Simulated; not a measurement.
# MoS2: the band gap up the ladder of functionals

An exercise on one series of results from a longer session: the logs are not shown, and one member is left open.

The runs shown are made with an electronic-structure code. PAW datasets, plane waves. No spin polarisation. The prototype was imposed, so other structures may be more stable.

### The system as given

The cell was relaxed beforehand with r2SCAN+rVV10.

In-plane lattice: a = 3.172 Å, b = 3.172 Å, γ = 120.0°; thickness between the outer nuclei 9.91 Å. Around Mo lie 6 S at 2.40 Å; around S lie 3 Mo at 2.40 Å.

Structure file:

```
CELL_PARAMETERS angstrom
3.17156 0.00000 0.00000
-1.58578 2.74666 0.00000
0.00000 0.00000 43.38004
ATOMIC_POSITIONS crystal
Mo 0.33333 0.66667 0.24434
S 0.66667 0.33333 0.28021
S 0.66667 0.33333 0.20847
Mo 0.00000 0.00000 0.40112
S 0.66667 0.33333 0.43698
S 0.66667 0.33333 0.36525
```
Periodic in the plane only; c spans the vacuum.

Set-up of the first run:

Input file input.yaml:

```yaml
crystal:
  lattice:
    - [3.1715643122, 0.0, 0.0]
    - [-1.5857821561, 2.7466552641, 0.0]
    - [0.0, 0.0, 43.3800358432]
  atoms:
    - { symbol: Mo, position: [0.3333333333, 0.6666666667, 0.244341324] }
    - { symbol: S, position: [0.6666666667, 0.3333333333, 0.2802092587] }
    - { symbol: S, position: [0.6666666667, 0.3333333333, 0.2084735907] }
    - { symbol: Mo, position: [0.0, 0.0, 0.4011168795] }
    - { symbol: S, position: [0.6666666667, 0.3333333333, 0.4369846127] }
    - { symbol: S, position: [0.6666666667, 0.3333333333, 0.3652489447] }
  periodic: [true, true, false]
kpoints:
  mp_grid: { grid: [12, 12, 1] }
  band_path:
    path:
      - [0, 0, 0]
      - [0.5, 0, 0]
      - [0.3333333333333, 0.3333333333333, 0]
      - [0, 0, 0]
    npoints: 10
hamiltonian:
  xc: pbe
scf:
  occupations: { method: fermi_dirac, width: 0.02 }
  n_extra_bands: 5
output:
  forces: true
  stress: true
  eigenvalues: true
  write_density: true
  write_potential: true
  elf: true
  volumetric_format: npy
```

Run with:

```bash
$ dft run input.yaml --threads 4 --pin off --max-ram 5529MiB --backend cpu --events-out ev --progress --plain --runs-dir out
```

Steps of the session up to this table: Band structure with PBE; r2SCAN at the same geometry; HSE06 at the same geometry; PBE+SOC at the same geometry; PBE0; Single point with LDA; LC-ωPBE at the same geometry.

One of the session's tables, all rows but one given; the rest of the session is left out.

```
  level  gap (eV)
    PBE      1.43
 r2SCAN      1.52
  HSE06         ?
PBE+SOC      1.43
   PBE0      2.62
    LDA      1.42
LC-ωPBE      5.93
```

Q: Estimate the row for HSE06 from the others.

The run gave: gap (eV): 1.94. In the column «gap (eV)» it lies between r2SCAN (1.52) and PBE0 (2.62).

Meshes: PBE 12×12×1, r2SCAN 12×12×1, HSE06 6×6×1, PBE+SOC 12×12×1, PBE0 6×6×1, LDA 12×12×1, LC-ωPBE 6×6×1.

Against HSE06, PBE is short by 0.51 eV, at 74 % of it, and r2SCAN 78 %. PBE0 lies 0.68 eV above HSE06, which differs from it by screening the long-range exchange.

Caveats from the session: Warnings in the runs' records: stress scf threshold loose, stress exchange threshold loose, xc potential rough in thin density.

Timing: 7 timed runs behind this (inputs of 6 atoms) took 7.8 s to 2.3 min of wall time each (median 55 s), on 4 threads of Arm Neoverse V1. For example: LDA single point, 7.8 s; PBE band structure, 9 s; r2SCAN single point, 14 s; LC-wPBE single point, 1.8 min; HSE06 single point, 2.3 min; PBE0 single point, 2.3 min. This isn't a like-for-like benchmark. The hosts were shared, and the program was a development build.
